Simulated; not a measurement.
Level of theory: DFT PBE, scalar-relativistic, plane waves, PAW, and for the lanthanide a 4f-in-core norm-conserving potential. Settings: cutoff 690 eV, Γ-centred meshes spaced at most about 0.3 Å⁻¹, and about 0.25 Å⁻¹ or finer for metals (2π included), Gaussian smearing. No spin polarisation.

These are static total energies at zero pressure.

Two relaxed structures of HoSiI4:

A.

```xyz
6
Lattice="8.0988 0.0000 0.0000 0.0000 4.2969 0.0000 -3.8482 0.0000 7.7753" Properties=species:S:1:pos:R:3 pbc="T T T"
Ho    2.1253    2.1484    3.8877
Si    0.0000    0.0000    0.0000
I     3.4937    0.0000    2.2546
I     4.5391    2.1484    5.7683
I    -0.2885    2.1484    2.0071
I     0.7570    0.0000    5.5207
```

B.

```xyz
6
Lattice="4.6729 2.6979 3.3559 -4.6729 2.6979 3.3559 0.0000 -5.3958 3.3559" Properties=species:S:1:pos:R:3 pbc="T T T"
Ho    0.0000    0.0000    3.3368
Si    0.0000    0.0000    0.5934
I    -2.1467    1.2394    4.9766
I     0.0000   -2.4788    4.9766
I     2.1467    1.2394    4.9766
I     0.0000    0.0000    8.2273
```

Problem. Which would you expect to be lower, and how large is the difference?

Solution. A is lower, by 140 meV/atom. A has space group P2/m (No. 10), 45.1 Å³/atom and no gap on its mesh; B has space group R3m (No. 160), 42.3 Å³/atom and no gap. Counting I or Si atoms around Ho (for each partner element, those within 1.25 times its shortest distance or 1.15 times the sum of covalent radii, where it is the nearest in units of that sum or under 1.3), A has Ho 6 and B has Ho 7. In A, Ho has 6 I at 3.03–3.06 Å; around Si lie 4 I at 2.95 Å; I on its first site has 2 Ho at 3.03 Å; 1 more site not described. In B, around Ho lie 1 Si at 2.74 Å, 3 I at 2.97 Å and 3 I at 3.38 Å; around Si lie 1 I at 2.43 Å, 1 Ho at 2.74 Å and 3 I at 3.09 Å; I on a site of symmetry m has 1 Ho at 2.97 Å, 1 Si at 3.09 Å and 1 Ho at 3.38 Å; 1 more site not described. Both come from invented guesses.

No dispersion correction is applied, so the spacing and binding between layers, chains or molecules are poorly described (P2/m), and this can change margins and order among such cells. These runs have no spin–orbit coupling, which can matter for I. In P2/m, R3m an odd number of valence electrons (the lanthanide is held trivalent, its 4f shell in the core) allows no gap without spin; another valence of the lanthanide, a larger cell or a magnetic state could open one. Cells relaxed within their symmetry can be saddle points.

The lanthanide is trivalent by construction, without f bands, f moments or other valences.
